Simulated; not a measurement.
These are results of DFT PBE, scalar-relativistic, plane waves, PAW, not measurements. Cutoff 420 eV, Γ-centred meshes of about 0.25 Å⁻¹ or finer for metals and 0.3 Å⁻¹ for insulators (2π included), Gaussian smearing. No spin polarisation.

These are static total energies at zero pressure.

Compare these two cells of Si4Ge2Ir, each relaxed at this level.

A.

```cif
data_structure
_symmetry_space_group_name_H-M 'P-3m1'
_symmetry_Int_Tables_number 164
_cell_length_a 4.0105
_cell_length_b 4.0105
_cell_length_c 10.2317
_cell_angle_alpha 90.000
_cell_angle_beta 90.000
_cell_angle_gamma 120.000
_cell_volume 142.52
loop_
_atom_site_label
_atom_site_type_symbol
_atom_site_symmetry_multiplicity
_atom_site_Wyckoff_symbol
_atom_site_fract_x
_atom_site_fract_y
_atom_site_fract_z
_atom_site_occupancy
Si1 Si 2 d 0.33333 0.66667 0.06759 1
Si2 Si 2 d 0.33333 0.66667 0.30080 1
Ge1 Ge 2 c 0.00000 0.00000 0.37741 1
Ir1 Ir 1 a 0.00000 0.00000 0.00000 1
```

B.

```cif
data_structure
_symmetry_space_group_name_H-M 'P3m1'
_symmetry_Int_Tables_number 156
_cell_length_a 3.9273
_cell_length_b 3.9273
_cell_length_c 10.6879
_cell_angle_alpha 90.000
_cell_angle_beta 90.000
_cell_angle_gamma 120.000
_cell_volume 142.76
loop_
_atom_site_label
_atom_site_type_symbol
_atom_site_symmetry_multiplicity
_atom_site_Wyckoff_symbol
_atom_site_fract_x
_atom_site_fract_y
_atom_site_fract_z
_atom_site_occupancy
Si1 Si 1 b 0.33333 0.66667 0.73775 1
Si2 Si 1 b 0.33333 0.66667 0.27737 1
Si3 Si 1 a 0.00000 0.00000 0.51451 1
Si4 Si 1 a 0.00000 0.00000 0.96526 1
Ge1 Ge 1 c 0.66667 0.33333 0.38679 1
Ge2 Ge 1 b 0.33333 0.66667 0.05128 1
Ir1 Ir 1 a 0.00000 0.00000 0.73503 1
```

Question: Which is lower in energy, and by how much?

Answer: A is lower, by 127 meV/atom. A has space group P-3m1 (No. 164), 20.4 Å³/atom and no gap on its mesh; B has space group P3m1 (No. 156), 20.4 Å³/atom and no gap. Counting Ir or Si atoms around Ge (for each partner element, those within 1.25 times its shortest distance or 1.15 times the sum of covalent radii, where it is the nearest in units of that sum or under 1.3; a slash parts the counts of unlike sites), A has Ge 3 and B has Ge 4/6. A holds Si–Si pairs (shortest 2.39 Å) and Ge–Ge pairs (shortest 2.51 Å); in B the shortest Si–Si distance is 3.29 Å and the shortest Ge–Ge distance is 3.93 Å. Both come from trial cells of a structure search.

These runs have no spin–orbit coupling, which can matter for Ir. Trial moments fell under 0.15 μB along the way in P-3m1 and P3m1; another start might hold them. With atoms moved at random, A came back. B had no clear such test and can be a saddle point.

Wall times with 7 atoms in the input, where recorded: PBE single point (2 runs), 24 to 31 s each; PBE cell relaxation (2 runs), 2.5 to 5.3 min each. They ran on one thread of Intel Xeon Platinum 8259CL (Skylake/Cascade Lake). Launch command: `dft run input.yaml --threads 1 --pin off --max-ram 2560MiB --backend cpu --events-out ev --progress --plain --runs-dir out`. The times give a sense of scale, and aren't a controlled comparison. The hosts were shared, and the program was a development build.
